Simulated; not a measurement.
# Relaxing Na3C2

Level of theory: DFT PBE, scalar-relativistic, plane waves, PAW.

Na3C2 was placed on the anti-A-type sesquioxide structure type (P-3m1, No. 164), with C in place of La, Na in place of O, at a guessed volume.

The final relaxation ran on this input, with the default PAW datasets:

```yaml
crystal:
  lattice:
    - [4.2690200314, 0.0, 0.0]
    - [-2.1345100157, 3.6970797964, 0.0]
    - [0.0, 0.0, 6.3846920128]
  atoms:
    - { symbol: Na, position: [0.0, 0.0, 0.0] }
    - { symbol: Na, position: [0.3333333333, 0.6666666667, 0.6633774528] }
    - { symbol: Na, position: [0.6666666667, 0.3333333333, 0.3366225472] }
    - { symbol: C, position: [0.3333333333, 0.6666666667, 0.2340126689], spin: 1.86 }
    - { symbol: C, position: [0.6666666667, 0.3333333333, 0.7659873311], spin: 1.86 }
basis:
  ecutwfc: 420
kpoints:
  mp_grid: { grid: [12, 12, 6] }
hamiltonian:
  xc: pbe
scf:
  occupations: { method: gaussian, width: 0.1 }
output:
  forces: true
  stress: true
  eigenvalues: true
  populations: true
magnetization:
  spin_polarized: true
relax:
  adjacent_minimum: "off"
  f_tol: 0.01
  max_steps: 80
  cell: { stress_tol: 0.05 }
```

Launched as:

```bash
dft run input.yaml --threads 1 --pin off --max-ram 2560MiB --backend cpu --events-out ev --progress --plain --runs-dir out
```

The run took 2.7 min on 1 thread of Arm Neoverse V2, on a shared host, peak memory 0.6 GiB.

The program printed at the end:

```
SCF converged after 5 iterations
Magnetization: 4.9673 μB (19.9836 up, 15.0164 down)
Absolute magnetization: 4.9674 μB (∫|ρ↑−ρ↓|, with the PAW one-centre terms)
Spin contamination: 0.0260 ħ² per cell (⟨S²⟩ above its minimum at these occupations)
Per-site moments (μB) at R_I (Å): [(0.058994, 1.185957), (0.058598, 1.054255), (0.058598, 1.054255), (1.694576, 1.054255), (1.694576, 1.054255)]
Free energy (F): -4952.368662 eV
Harris-Foulkes:  -4952.368662 eV  (|F-HF|=5.46e-12)
Internal energy: -4952.355694 eV  (E = F + TS)
E sigma→0 (E₀):  -4952.362178 eV
Entropy (-TS):   -0.012968 eV (-2.594 meV/atom)
Fermi energy:    2.421622 eV
--- Per-component energies (eV) ---
  E_band       = -681.248502
  E_kinetic    = 525.325638
  E_local      = -4213.708675  (includes V_loc(G=0)·N_el)
  E_nonlocal   = 401.593371
  E_hartree    = 1499.604728
  E_xc         = -208.988547
  E_vxc        = -263.714404  (∫ρ·V_xc dr)
  E_paw        = -985.566010  (= ΣΔE_a)
  E_vpaw       = -129.953845  (= ΣTr[D̂ρ^β])
  E_aug_tail   = -0.000060  (compensation charges beyond the density's cutoff)
  E_ewald      = -1970.616139
  E_smearing   = -0.012968  (= −TS)
  E_closure    =  0.000000  (closes the sum)
  Σ components = -4952.368662   (vs F -4952.368662, Δ=0.00e0)
--- Forces (eV/Å), atoms counted from 1 ---
  atom   1  Na     0.00000000     0.00000000     0.00000000
  atom   2  Na     0.00000000     0.00000000    -0.00057148
  atom   3  Na     0.00000000     0.00000000     0.00057148
  atom   4  C      0.00000000     0.00000000    -0.00098968
  atom   5  C      0.00000000     0.00000000     0.00098968
  max |Σ_I F_I| component: 1.39e-17 eV/Å
--- Stress (GPa, compression-positive) ---
        0.001203       0.000000       0.000000
        0.000000       0.001203       0.000000
        0.000000       0.000000      -0.018141
  P = ⅓ Tr σ = -0.0052 GPa (-0.052 kbar)
  k-point 0 ↑: bands = ["-49.1345", "-48.9397", "-48.9323", "-21.0787", "-21.0416", "-21.0416", "-20.8962", "-20.8709", "-20.8709", "-20.8507", "-20.8420", "-20.8420", "-7.2169", "-6.5198", "0.1864", "1.8086", "1.8086", "2.1232", "2.1232", "2.4752", "4.8390", "7.3840", "9.3893", "10.7402", "10.7402"]
  k-point 1 ↑: bands = ["-49.1345", "-48.9397", "-48.9323", "-21.0787", "-21.0416", "-21.0416", "-20.8951", "-20.8706", "-20.8706", "-20.8519", "-20.8423", "-20.8423", "-7.1771", "-6.5694", "0.2978", "1.8236", "1.8236", "2.1068", "2.1068", "2.2183", "5.1116", "7.2909", "9.3850", "10.6895", "10.6895"]
  k-point 2 ↑: bands = ["-49.1345", "-48.9398", "-48.9323", "-21.0788", "-21.0417", "-21.0417", "-20.8925", "-20.8699", "-20.8699", "-20.8546", "-20.8429", "-20.8429", "-7.0688", "-6.6970", "0.6127", "1.6790", "1.8608", "1.8608", "2.0668", "2.0668", "5.6940", "6.9759", "9.4217", "10.6506", "10.6506"]
  k-point 99 ↓: bands = ["-49.1086", "-48.8957", "-48.8957", "-21.0560", "-21.0268", "-21.0268", "-20.8514", "-20.8514", "-20.8360", "-20.8034", "-20.8034", "-20.8002", "-3.8383", "-3.8383", "2.4417", "2.4417", "2.6960", "2.8682", "4.7141", "4.7141", "8.3376", "9.6173", "9.6173", "9.9482", "11.4153"]
--- Relaxed structure (6 steps of the walk, 6 accepted, 1 SCFs on fresh bases) ---
  F+E_penalty+E_count = -4952.36866226 eV   max|allowed force component| = 9.897e-4 eV/Å   (the final SCF, on the basis selected at the relaxed cell)
  cell:  # Å, volume = 100.1656 Å³
    - [4.276779, 0.000000, 0.000000]
    - [-2.138389, 3.703799, 0.000000]
    - [0.000000, 0.000000, 6.323451]
  atoms:
    - { symbol: Na, position: [0.000000, 0.000000, 0.000000] }
    - { symbol: Na, position: [0.333333, 0.666667, 0.662796] }
    - { symbol: Na, position: [0.666667, 0.333333, 0.337204] }
    - { symbol: C, position: [0.333333, 0.666667, 0.232901] }
    - { symbol: C, position: [0.666667, 0.333333, 0.767099] }
--- Löwdin populations: 5 sites ---
  site symbol q [e]    m [muB]
     0     Na      8.3760    -0.0106
     1     Na      8.3646     0.0140
     2     Na      8.3646     0.0140
     3      C      4.8878     2.4455
     4      C      4.8878     2.4455
  spilling = 0.003408 (of n_electrons = 35.000000)
```

Absolute energies hang on the potentials; compare differences alone.

The result has space group P-3m1 (No. 164). Around Na on Wyckoff site a (1 atom of the primitive cell) lie 6 C at 2.88 Å and 6 Na at 3.26 Å; around Na on Wyckoff site d (2 atoms of the primitive cell) lie 3 C at 2.56 Å and 1 C at 2.72 Å; C is coordinated by 3 Na at 2.56 Å, 1 Na at 2.72 Å and 3 Na at 2.88 Å.

Against the elements it lies at 1.75 eV/atom. Formation energies are uncorrected and refer to the elements' standard structures at the same level.

For metals, differences of a few meV/atom aren't resolved.

A later test with randomly moved atoms came back to it.